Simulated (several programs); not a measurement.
What each method gives for CsI (h-MgO type)

CsI built on the h-MgO prototype, relaxed with r2SCAN in the unnamed code, was computed with several methods. It is hexagonal, P6_3/mmc (No. 194); a = 6.635 Å, c = 7.731 Å in the conventional setting, 73.70 Å³ an atom. Around Cs lie 5 I at 3.83–3.87 Å; around I lie 5 Cs at 3.83–3.87 Å. No spin polarisation. The prototype was imposed, so other structures may be more stable.

```cif
data_structure
_symmetry_space_group_name_H-M 'P 1'
_symmetry_Int_Tables_number 1
_cell_length_a 6.6353
_cell_length_b 6.6353
_cell_length_c 7.7314
_cell_angle_alpha 90.000
_cell_angle_beta 90.000
_cell_angle_gamma 120.000
_cell_volume 294.79
loop_
_atom_site_label
_atom_site_type_symbol
_atom_site_fract_x
_atom_site_fract_y
_atom_site_fract_z
_atom_site_occupancy
Cs1 Cs 0.33333 0.66667 0.25000 1
Cs2 Cs 0.66667 0.33333 0.75000 1
I1 I 0.66667 0.33333 0.25000 1
I2 I 0.33333 0.66667 0.75000 1
```

Gaps and times are for a single point on this cell; volume and bulk modulus come from each method's own relaxation or energy curve at fixed shape, which is too stiff where a cell has free coordinates or axes. Times are rough, from shared hosts (Arm Neoverse V1; Arm Neoverse V2). A double dagger marks a value from a curve with shape and coordinates held. PM6 (MOPAC), PM7 (MOPAC), GFN2-xTB (tblite) treat a cluster of cells at its zone centre, which samples few k points: where these miss a band edge, the gap comes out too large for that reason alone. Gaps from k meshes are read at a limited set of points (mesh, symmetry points, PBE's band edges), so each method's own least gap may be somewhat smaller. Force fields have no electrons; where one was fitted to this phase, its volume and modulus reflect the fit. xTB and the PM methods were fitted mostly to molecules, and can miss a solid's gap by electronvolts. Minimal bases can be far off for gaps. Times of the plane-wave ladder aren't listed, since it ran on unlike processors and cards. GLLB-SC's gap includes the derivative discontinuity. G0W0 is at finite bands, cutoff and mesh. d marks a direct gap, i an indirect one (no mark: not told apart), a dash a value that wasn't computed or didn't pass its checks.

```tsv
method	kind	gap (eV)	own volume (Å³/atom)	bulk modulus (GPa)	atoms computed	processor time
PBEsol	semilocal	–	69.43	–	4	–
ffield.eim (LAMMPS)	force field	–	–	–	4	–
PM7 (MOPAC)	semi-empirical	10.50	–	–	cluster	–
PM6 (MOPAC)	semi-empirical	9.38	–	–	cluster	–
GFN2-xTB (tblite)	tight binding	6.07	–	–	cluster	–
light PBE (260 eV and a coarse mesh)	light plane-wave	3.73 d	–	–	4	2.5 s
PBE/SZV (CP2K)	small basis	2.79 d	79.62‡	7‡	4	–
PBE	semilocal	3.74 d	74.75	6‡	4	–
PBE/DZVP (CP2K)	small basis	3.72 d	75.04‡	7‡	4	–
LDA	semilocal	3.50 d	64.90	–	4	–
r2SCAN	semilocal	4.31 d	73.70	7‡	4	–
GLLB-SC (GPAW)	model potential	7.88	–	–	4	–
PBE/single zeta (GPAW)	small basis	3.68 d	–	–	4	–
PBE+SOC	semilocal	3.52 d	–	–	4	–
G0W0@PBE (140 eV screening cutoff)	many-body	6.02	–	–	4	–
```

Against r2SCAN (4.31 eV) and with closed or daggered gaps left aside, the nearest gap at the points sampled is that of PBE (-0.57 eV) and the farthest that of PM7 (MOPAC) (+6.19 eV). r2SCAN is only a yardstick of convenience: semilocal gaps usually lie below measured ones, which GLLB-SC and hybrids aim to mend.

Volumes against r2SCAN's: PBEsol -5.8 %, PBE +1.4 %, LDA -11.9 %.

Runs without a result: GFN1-xTB (tblite) (single point).

Only the rows marked +SOC include spin-orbit coupling.
